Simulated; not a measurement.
Structures of ZnGe3: which is lowest?

Plane-wave DFT with scalar-relativistic PAW potentials, cutoff 420 eV, Γ-centred meshes chosen by cell and gap, Gaussian smearing with energies taken to zero width. Every cell was relaxed (cell and atoms) in a run of its own, within the symmetry of its start. Functional: PBE.

Relaxed structures (starts from databases or built by putting these elements on another compound's sites):
A. Pm-3m, 4 atoms in the computed cell, a = 4.212 Å; sites (symmetry × multiplicity) Zn m-3m × 1, Ge 4/mm.m × 3; start: built
B. P6_3/mmc, 8 atoms in the computed cell, a = 4.484 Å, c = 8.981 Å; sites (symmetry × multiplicity) Zn -6m2 × 2, Ge -6m2 × 2 + 3m. × 4; start: built

Problem. Rank them by energy. Could pressure change the order?

Solution.
```tsv
structure	group	E − E(lowest) (meV/atom)	V (Å³/atom)	gap on mesh (eV)
A	Pm-3m	0.0	18.68	0.00
B	P6_3/mmc	46	19.55	0.00
```

A is lowest, 46 meV/atom under B. The lowest is also the densest of these, so pressure wouldn't bring one of the others in at first order. Other structures may lie lower than all of these, and vibrations aren't counted.

Time and hardware: of two timed runs behind this (PBE cell relaxation; inputs of 4 to 8 atoms), the shorter needed 69 s of wall time and the longer 8.5 min, on one thread of Arm Neoverse V1 or Intel Xeon Platinum 8259CL (Skylake/Cascade Lake). The hosts were shared with other jobs. The program was a development build.
